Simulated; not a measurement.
Computed with DFT PBE, scalar-relativistic, plane waves, PAW. Settings: cutoff 420 eV, Γ-centred meshes spaced at most about 0.3 Å⁻¹, and about 0.25 Å⁻¹ or finer for metals (2π included), Gaussian smearing. No spin polarisation.

Temperature and zero-point effects are left out.

Two relaxed structures of Sc3B2P:

1.

```
CELL_PARAMETERS angstrom
3.21501 1.85619 3.00685
-3.21501 1.85619 3.00685
0.00000 -3.71237 3.00685
ATOMIC_POSITIONS crystal
Sc 0.00000 0.50000 0.50000
Sc 0.50000 0.50000 0.00000
Sc 0.50000 0.00000 0.50000
B 0.09009 0.09009 0.09009
B 0.90991 0.90991 0.90991
P 0.50000 0.50000 0.50000
```

2.

```
CELL_PARAMETERS angstrom
4.70490 0.00000 0.00000
0.00000 4.70490 0.00000
0.00000 0.00000 5.03658
ATOMIC_POSITIONS crystal
Sc 0.00000 0.00000 0.00000
Sc 0.00000 0.50000 0.50000
Sc 0.50000 0.00000 0.50000
B 0.50000 0.50000 0.84263
B 0.50000 0.50000 0.15737
P 0.00000 0.00000 0.50000
```

Task: Which is lower in energy, and by how much?

Result: Cell 1 is lower, by 119 meV/atom. Cell 1 has space group R-3m (No. 166), 17.9 Å³/atom and no gap on its mesh; cell 2 has space group P4/mmm (No. 123), 18.6 Å³/atom and no gap. Counting B or P atoms around Sc (for each partner element, those within 1.25 times its shortest distance or 1.15 times the sum of covalent radii, where it is the nearest in units of that sum or under 1.3; a plus sign parts groups by distance over the sum of covalent radii; a slash parts the counts of unlike sites), cell 1 has Sc 2+2+4 and cell 2 has Sc 2/2+4. Cell 1 and cell 2 both hold B–B pairs. The denser one is the lower, and pressure would at first widen the difference. In cell 1, around Sc lie 2 P at 2.39 Å, 2 B at 2.87 Å, 4 Sc at 3.22 Å and 4 B at 3.32 Å; around B lies 1 B at 1.63 Å; P has 6 Sc at 2.39 Å. In cell 2, Sc on a site of symmetry 4/mmm is surrounded by 2 P at 2.52 Å; B has 1 B at 1.59 Å; P has 4 Sc at 2.35 Å and 2 Sc at 2.52 Å; 1 more site not described. Both come from invented guesses.

Cells relaxed within their symmetry can be saddle points.
